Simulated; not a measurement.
## Pressure against volume in ZnO₅

The structure comes from a proposed guess, relaxed at this level; another structure or a mixture of phases may lie lower.

Level of theory: DFT PBE, scalar-relativistic, plane waves, PAW. Plane waves to 420 eV, a 12×12×4 mesh through Γ for the 6-atom cell and 0.01 eV Gaussian smearing; collinear spin.

```
CELL_PARAMETERS angstrom
3.29958 0.00000 0.00000
-1.64979 2.85752 0.00000
0.00000 0.00000 12.43839
ATOMIC_POSITIONS crystal
Zn 0.00000 0.00000 0.01406
O 0.66667 0.33333 0.28507
O 0.66667 0.33333 0.38307
O 0.00000 0.00000 0.61797
O 0.00000 0.00000 0.71594
O 0.33333 0.66667 0.01389
```

The cell was set to several volumes, with shape and atoms relaxed at each where symmetry leaves them free. Pressure is positive in compression, and energies count from the lowest row.

```tsv
row	V (Å³/atom)	P (GPa)	ΔE (meV/atom)	gap on mesh (eV)	largest moment (μB)
1	17.201	0.73	4.5	0.05	0.56
2	17.787	0.46	2.4	0.06	0.56
3	18.373	?	?	?	?
4	18.960	0.16	0.4	0.05	0.56
5	19.546	0.01	0.1	0.05	0.56
6	20.133	-0.04	0.0	0.05	0.56
7	20.719	-0.07	0.1	0.04	0.56
8	21.501	-0.13	0.4	0.04	0.56
```

Question: Find B = −V·ΔP/ΔV from rows 5 and 7 and from rows 1 and 2, and from the two its slope B′ and its value B0 at zero pressure.

Answer: Rows 5 and 7 give −(19.546 + 20.719)/2 × (-0.07 − (0.01))/(20.719 − 19.546) = 1.4 GPa at a mean pressure of -0.03 GPa. Rows 1 and 2 give −(17.201 + 17.787)/2 × (0.46 − (0.73))/(17.787 − 17.201) = 8.1 GPa at a mean pressure of 0.59 GPa. So B′ = (8.1 − 1.4)/(0.59 − (-0.03)) = 10.81 and B0 = 1.4 − 10.81 × (-0.03) = 1.7 GPa. A third-order Birch–Murnaghan fit to all the energies gives B0 = 1.7 GPa and B′ = 17.1.

Question: Estimate the pressure and energy of row 3.

Answer: From row 6, V0 = 20.133 × (1 + (-0.04)/1.7) = 19.659 Å³/atom. Murnaghan's form P = (B0/B′)·[(V0/V)^B′ − 1] gives (1.7/10.81) × [(19.659/18.373)^10.81 − 1] = 0.17 GPa; the computed pressure is 0.29 GPa, so the estimate is off by -0.12 GPa. The work of compression from row 4, with the mean of the two pressures, gives ΔE = 0.4 + (0.17 + 0.16)/2 × (18.960 − 18.373)/160.2 × 1000 = 1.0 meV/atom (1 eV/Å³ = 160.2 GPa); the computed value is 1.1 meV/atom. Its largest moment is 0.56 μB. Its gap on the mesh is 0.05 eV.

No dispersion correction is applied, so the spacing and binding between layers, chains or molecules are poorly described. The magnetic state reached may not be the lowest. Small gaps are read on the mesh alone, and bands can cross between its points. All volumes keep the k mesh of the relaxed cell. A later test with randomly moved atoms came back to the same energy, though modes that don't fit the test's cell weren't probed.

Wall times with 6 atoms in the input, where recorded: PBE fixed-volume relaxation (7 runs), 2.9 to 3.8 min each; PBE cell relaxation (2 runs), 32 s to 8.6 min each. They ran on one thread of Intel Xeon Platinum 8488C (Sapphire Rapids). Launch command: `dft run input.yaml --threads 1 --pin off --max-ram 2560MiB --backend cpu --events-out ev --progress --plain --runs-dir out`. The times give a sense of scale, and aren't a controlled comparison. The hosts were shared, and the program was a development build.
